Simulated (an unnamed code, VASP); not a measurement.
## Fe: VASP beside the unnamed code

INCAR

```
PREC = Accurate
ENCUT = 520
EDIFF = 1E-6
ISMEAR = -1
SIGMA = 0.1
LREAL = False
LASPH = True
NELM = 60
ALGO = Normal
ISIF = 2
LWAVE = False
LCHARG = False
GGA = PE
NBANDS = 10
```

KPOINTS

```
regular mesh
0
Gamma
  21 21 21
```

The input POSCAR:

```
Fe
1.0
   -1.3233322915      1.3233322915      1.3233322915
    1.3233322915     -1.3233322915      1.3233322915
    1.3233322915      1.3233322915     -1.3233322915
Fe
1
Direct
    0.0000000000      0.0000000000      0.0000000000
```

Input for the unnamed code:

```yaml
crystal:
  lattice:
    - [-1.3233322915, 1.3233322915, 1.3233322915]
    - [1.3233322915, -1.3233322915, 1.3233322915]
    - [1.3233322915, 1.3233322915, -1.3233322915]
  atoms:
    - { symbol: Fe, position: [0.0, 0.0, 0.0] }
kpoints:
  mp_grid: { grid: [21, 21, 21] }
scf:
  occupations: { method: fermi_dirac, width: 0.1 }
hamiltonian:
  xc: pbe
  pseudopotentials: { kind: all_electron, lapw: { basis_error: 0.001 } }
output:
  forces: true
  stress: true
  eigenvalues: true
  populations: true
```

Change from the starting cell: volume scaled by 0.88, LAPW.

Alike in both runs: task single point; functional PBE; k mesh 21 × 21 × 21; occupations fermi-dirac, width 0.1 eV; no spin polarisation.

```csv
,VASP,unnamed code
version,VASP 6.6.1,unnamed code
potentials or method,"VASP PAW PBE potentials, release 64 (Fe)","all-electron LAPW, scalar-relativistic"
plane-wave cutoff (eV),520,see its input
```

The unnamed code gave:

* pressure (GPa): 45.1

What did VASP give for the same quantities?

Pressure (GPa): 44.3.

The unnamed code ran all-electron here, so the differences hold the error of VASP's frozen core and of both bases.

Caveats: so large a pressure means that the cell lies far from this level's equilibrium, or that cutoff or potentials fall short (VASP); the run has no spin polarisation. Spin polarisation is off, so any magnetic state and its effect on volume and gap are missing.

Time and hardware:

|  | VASP | unnamed code |
| --- | --- | --- |
| wall time | not given | 13 s |
| run on | 1 core | 1 thread |
| processor | AMD EPYC 7R43 (Zen 3) | Arm Neoverse V2 |
| launch command | `mpirun -np 1 vasp_std > vasp.out` | `dft run input.yaml --threads 1 --pin off --max-ram 2048MiB --backend cpu --events-out ev --progress --plain --runs-dir out` |

Each time is that of a single run on a host shared with other jobs, which can slow it. A time includes anything else that the run computed. The unnamed code was a development build.
